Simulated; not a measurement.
Computed with an electronic-structure code, DFT PBE, scalar-relativistic, plane waves, PAW. All cells share a 420 eV cutoff and Γ-centred k meshes spaced at most about 0.3 Å⁻¹ (about 0.25 or finer for metals, 2π included). No spin polarisation.

Temperature and zero-point effects are left out.

Two forms of Ta2AlN2 were relaxed alike.

A.

```
CELL_PARAMETERS angstrom
2.80595 0.00000 0.00000
0.00000 2.80595 0.00000
0.00000 0.00000 7.28790
ATOMIC_POSITIONS crystal
Ta 0.00000 0.00000 0.79675
Ta 0.00000 0.00000 0.20325
Al 0.50000 0.50000 0.50000
N 0.00000 0.00000 0.50000
N 0.50000 0.50000 0.00000
```

B.

```
CELL_PARAMETERS angstrom
-1.50715 1.50715 8.11294
1.50715 -1.50715 8.11294
1.50715 1.50715 -8.11294
ATOMIC_POSITIONS crystal
Ta 0.18392 0.18392 0.00000
Ta 0.81608 0.81608 0.00000
Al 0.00000 0.00000 0.00000
N 0.32228 0.32228 0.00000
N 0.67771 0.67771 0.00000
```

Question: Which would you expect to be lower, and how large is the difference?

Answer: B is lower, by 0.30 eV/atom. A has space group P4/mmm (No. 123), 11.5 Å³/atom and no gap on its mesh; B has space group I4/mmm (No. 139), 14.7 Å³/atom and no gap. Counting N atoms around Al and Ta (those within 1.25 times the shortest such distance or 1.15 times the sum of covalent radii; a plus sign parts nearer from farther groups; the shortest distance is added where it is long for a bond), A has Ta 1+4, Al 4 and B has Ta 5, Al 8 from 3.6 Å. The lower one is the more open, so pressure narrows the difference. Both come from invented guesses.

Spin–orbit coupling, which can matter for Ta, is left out. A magnetic state wasn't ruled out in cells without spin, among them P4/mmm, I4/mmm. Cells relaxed within their symmetry can be saddle points.
